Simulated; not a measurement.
CaCl2 (3R-MoS2 type), relaxed with r2SCAN+rVV10 in a plane-wave code. The symmetry is R3m (No. 160, trigonal); conventional cell a = 3.884 Å, c = 18.645 Å, 27.06 Å³ an atom. Ca has 6 Cl at 2.76 Å; Cl has 3 Ca at 2.76 Å.

The axes x, y and z are those of this cell:
```
Ca Cl
1.0
     1.94189    1.12115    6.21490
    -1.94189    1.12115    6.21490
     0.00000   -2.24230    6.21490
Ca Cl
1 2
Direct
  0.00005 0.00005 0.00005
  0.41975 0.41975 0.41975
  0.24687 0.24687 0.24687
```

Unstrained: PBE gives an indirect gap of 4.315 eV, from Γ to F; the least direct gap is 4.677 eV at Γ–L (0.90 of the way from Γ). r2SCAN gives an indirect gap of 4.766 eV, from Γ to F; the least direct gap is 5.124 eV at L. With HSE06 the valence top lies at Γ and the conduction bottom at F, 5.725 eV higher; the smallest vertical gap, at Γ, is 6.064 eV. Meshes: PBE 8×8×8, r2SCAN 8×8×8, HSE06 6×6×6. Strains are changes of length per length, and xy shears are angles. After each strain the atoms were relaxed again with r2SCAN+rVV10 within the symmetry that the strain leaves, so tilts or polar shifts that break it weren't tested; points keep the names that they have in the unstrained zone. Simulation only: spin-unpolarised, and no claim that this is the phase found in nature.

(1) Estimate what xy shear, engineering strain (angle) +4.41 % does to the gap.

Answers

(1) PBE: the gap goes from 4.315 to 4.256 eV (-0.059 eV). r2SCAN: the gap goes from 4.766 to 4.710 eV (-0.056 eV).

Where an edge lies off the special points, it is a point of the mesh or the k point where a search put PBE's edge or least direct gap, reused for the other functionals, whose own edges may lie a little apart.

Wall times with 3 atoms in the input: PBE single point (2 runs), 9.6 to 23 s each on 2 to 4 threads; r2SCAN single point (2 runs), 19 to 44 s each on 2 to 4 threads; HSE06 single point, 8.6 min on 2 threads. The processor wasn't recorded. This isn't a like-for-like benchmark. The program was a development build.
